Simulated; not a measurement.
Computed with DFT PBE, scalar-relativistic, plane waves, PAW. Settings: cutoff 420 eV, Γ-centred meshes spaced at most about 0.3 Å⁻¹, and about 0.25 Å⁻¹ or finer for metals (2π included), Gaussian smearing. No spin polarisation.

These are static total energies at zero pressure.

Compare these two cells of In2Te2O, each relaxed at this level.

A. Space group P4/nmm (No. 129), tetragonal, a = 3.947 Å, c = 17.061 Å. Around In on its first site lie 5 Te at 2.84–2.99 Å; In on its second site has 4 O at 2.24 Å, 4 Te at 3.33 Å, 4 In at 3.49 Å and 1 Te at 3.91 Å; Te on its first site has 1 In at 2.84 Å; Te on its second site is surrounded by 4 In at 2.99 Å; O has 4 In at 2.24 Å.

B. Space group Cmc2_1 (No. 36), orthorhombic, a = 12.427 Å, b = 7.541 Å, c = 7.173 Å. In has 1 O at 2.02 Å and 3 Te at 2.83–2.89 Å; Te has 3 In at 2.83–2.89 Å; O has 2 In at 2.02 Å.

Problem. Which would you expect to be lower, and how large is the difference?

Solution. B is lower, by 49 meV/atom. A has space group P4/nmm (No. 129), 26.6 Å³/atom and no gap on its mesh; B has space group Cmc2_1 (No. 36), 33.6 Å³/atom and a gap of 1.20 eV. Counting O or Te atoms around In (for each partner element, those within 1.25 times its shortest distance or 1.15 times the sum of covalent radii, where it is the nearest in units of that sum or under 1.3; a plus sign parts groups by distance over the sum of covalent radii; a slash parts the counts of unlike sites), A has In 5/8+1 and B has In 4. Both come from invented guesses. The lowest form computed isn't among them: it has space group P-3m1 (No. 164), 35.8 Å³/atom and lies 15 meV/atom below the best shown.

Weakly bound directions are ill-defined at this level, which has no dispersion term (P4/nmm), and this can change margins and order among such cells. Spin–orbit coupling, which can matter for Te, is left out. Kohn–Sham gaps at this level usually fall short of measured ones. The missing spin–orbit coupling can work the other way here. Cells relaxed within their symmetry can be saddle points. Some types were kept out of the candidates beforehand, so the set may lack a known form.
